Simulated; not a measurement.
Ribbons are cut from the relaxed SnSe2 monolayer (P-3m1, bond 2.74 Å, gap on the mesh 0.80 eV); N counts dimer lines (armchair) or zigzag chains, and the edge energy is per length, the mean of both edges over the sheet.

Computed with DFT PBE, scalar-relativistic, plane waves, PAW.

Cutoff 420 eV, Gaussian smearing of 0.05 eV, energies at zero smearing, symmetry of each start kept, no spin polarisation.

Q: Order these by edge energy, lowest first.
A. armchair, N = 6
B. zigzag, N = 3

A: B (0.095 eV/Å), A (0.123 eV/Å).

```
          start atoms k mesh edge energy (eV/Å) period (Å) gap on the mesh (eV) highest filled level or Fermi level under vacuum (eV)
  zigzag, N = 3      9  1×1×14               0.095       3.796                  0.87                                                      -
armchair, N = 6     18   1×1×5               0.123       6.712                  0.87                                                   5.75
```

A dash: not computed, or not clear enough to read.

The gap is read on a mesh, which can miss the band edges, so it can be too wide.

Edges run without spin may have a lower magnetic state.

Cost: 2 runs of about 16 core-minutes in all, on Intel Xeon Platinum 8375C (Ice Lake) (shared hosts).